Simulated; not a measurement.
**N started midway between two neighbours in wurtzite AlN, 97 atoms, charge 0**

All numbers come from an electronic-structure code (PAW, plane waves, no spin–orbit coupling) at the single k point (¼, ¼, ¼) without its symmetry partners. The atoms were relaxed with PBEsol in a fixed cell; other functionals are single points on those atoms unless said otherwise. The valence top and gap of the host come from its small cell on a dense mesh, with the band extrema sought between the mesh points, lined up by the mean potential, PBEsol gap 4.09 eV, HSE06 gap 5.54 eV.

Cell: a = 9.341 Å, b = 10.787 Å, c = 9.967 Å, α = 90.00°, β = 90.00°, γ = 90.00°.

Nearest atoms after relaxation, from the placed atom (for vacancies from the middle of the vacant sites): N at 1.38 Å, Al at 1.84 Å, Al at 1.86 Å, Al at 2.21 Å, Al at 2.34 Å, N at 2.58 Å, N at 2.62 Å, N at 2.83 Å.

Chemical potentials μ are those of reference phases of the elements at zero temperature by the same functional (the usual solids, diamond for C, grey Sn, and the molecules H2, N2, O2, F2, Cl2, Br2 and S8).

| functional | E(defect) − E(host) − Σ nμ + q·E_VBM (eV) | monopole (eV) | alignment (eV) | formation energy at E_F = VBM (eV) | moment (μB) | wall time, shared host |
| --- | --- | --- | --- | --- | --- | --- |
| PBEsol | 4.56 | 0.00 | 0.00 | 4.56 | 1.0 | 83 s on NVIDIA H100 (relaxation) |
| HSE06 | 4.87 | 0.00 | 0.00 | 4.87 | 1.0 | 76 s on NVIDIA H100 |

HSE06 one-electron levels near the gap (the ten most localised at most), from the host's valence top:

```tsv
level (eV)	spin	filling	atoms sharing it	element of the atom with most weight
-0.28	down	1.00	55.9	spread
-0.28	up	1.00	56.1	spread
-0.18	up	1.00	54.3	spread
-0.17	down	1.00	52.7	spread
0.67	up	1.00	4.9	N
1.06	up	1.00	4.5	N
1.27	down	1.00	4.5	N
3.57	down	0.00	3.4	N
```

All elements are taken at their own reference at once; growth conditions shift these energies, within the limits that competing phases set.

One k point and a cell of this size can leave errors of several tenths of an eV in such numbers.
